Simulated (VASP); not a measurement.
# Si: band gap with a hybrid functional, by functional

Si, Fd-3m (no. 227), 2 atoms in the cell.

| Functional | Gap, path and mesh (eV) | Direct gap, path and mesh (eV) | Gap on the mesh (eV) | Direct gap at Γ (eV) | Time (s) |
|---|---|---|---|---|---|
| hybrid, GGA = PE LMODELHF = True AEXX = 0.02 BEXX = 1.0 HFSCREEN = 1.2 | 0.98 | 2.95 | 0.98 | 2.95 | 166 |
| hybrid, GGA = PE LMODELHF = True AEXX = 0.1 BEXX = 1.0 HFSCREEN = 1.2 | 1.36 | 3.38 | 1.36 | 3.38 | 152 |
| hybrid, GGA = PE LMODELHF = True AEXX = 0.2 BEXX = 1.0 HFSCREEN = 1.2 | 1.86 | 3.94 | 1.86 | 3.94 | 157 |
| hybrid, GGA = PE LMODELHF = True AEXX = 0.35 BEXX = 1.0 HFSCREEN = 1.2 | 2.62 | 4.80 | 2.62 | 4.80 | 153 |
| hybrid, GGA = PE LMODELHF = True AEXX = 0.5 BEXX = 1.0 HFSCREEN = 1.2 | 3.41 | 5.69 | 3.41 | 5.69 | 153 |

## Input of the first row

INCAR.step1:
```
SYSTEM = Si
PREC     = Accurate       ! precision mode
ENCUT    = 450            ! plane-wave cutoff, eV
EDIFF    = 1E-5           ! SCF threshold, eV
ISMEAR   = 0              ! smearing method
SIGMA    = 0.02           ! smearing width, eV
LREAL    = .FALSE.        ! projectors in reciprocal space
LASPH    = .TRUE.         ! aspherical terms in the spheres
GGA_COMPAT= .FALSE.      
ALGO     = Normal         ! electronic algorithm
NELM     = 150            ! most SCF steps
ISIF     = 2              ! what is computed and relaxed
LWAVE    = .TRUE.         ! write WAVECAR
LCHARG   = .FALSE.        ! write CHGCAR
GGA      = PE             ! functional
NBANDS   = 11             ! bands
KPAR     = 4             
```

INCAR.step2, as INCAR.step1 but for:
```
- EDIFF = 1E-5
- LWAVE = .TRUE.
+ EDIFF = 1E-6
+ LWAVE = .FALSE.
+ ISTART = 1
+ LHFCALC = .TRUE.
+ LMODELHF = .TRUE.
+ AEXX = 0.02
+ BEXX = 1.0
+ HFSCREEN = 1.2
+ PRECFOCK = Fast
+ HFRCUT = -1
```

KPOINTS:
```
k-points
0
Gamma
  6 6 6
```

KPOINTS_OPT:
```
path GXWKGLUWLK,UX
4
line-mode
reciprocal
 0.0000000000  0.0000000000  0.0000000000  G
 0.5000000000  0.0000000000  0.5000000000  X

 0.5000000000  0.0000000000  0.5000000000  X
 0.5000000000  0.2500000000  0.7500000000  W

 0.5000000000  0.2500000000  0.7500000000  W
 0.3750000000  0.3750000000  0.7500000000  K

 0.3750000000  0.3750000000  0.7500000000  K
 0.0000000000  0.0000000000  0.0000000000  G

 0.0000000000  0.0000000000  0.0000000000  G
 0.5000000000  0.5000000000  0.5000000000  L

 0.5000000000  0.5000000000  0.5000000000  L
 0.6250000000  0.2500000000  0.6250000000  U

 0.6250000000  0.2500000000  0.6250000000  U
 0.5000000000  0.2500000000  0.7500000000  W

 0.5000000000  0.2500000000  0.7500000000  W
 0.5000000000  0.5000000000  0.5000000000  L

 0.5000000000  0.5000000000  0.5000000000  L
 0.3750000000  0.3750000000  0.7500000000  K

 0.6250000000  0.2500000000  0.6250000000  U
 0.5000000000  0.0000000000  0.5000000000  X
```

POSCAR:
```
Si
1.0
    0.0000000000      2.7218511865      2.7218511865
    2.7218511865      0.0000000000      2.7218511865
    2.7218511865      2.7218511865      0.0000000000
Si
2
Direct
    0.5000000000      0.5000000000      0.5000000000
    0.7500000000      0.7500000000      0.7500000000
```

Commands (each step's output is kept before the next begins):
```
cat potpaw_PBE.64/Si/POTCAR > POTCAR
cp INCAR.step1 INCAR
mpirun -np 4 vasp_std > vasp.out
cp INCAR.step2 INCAR
mpirun -np 4 vasp_std > vasp.out
```

Changes of the last row against the first:
```
(step 2)
- AEXX = 0.02
+ AEXX = 0.5
```

VASP 6.6.1 took 166 s on 4 cores (AMD EPYC 9R45 (Zen 5)), a shared host.
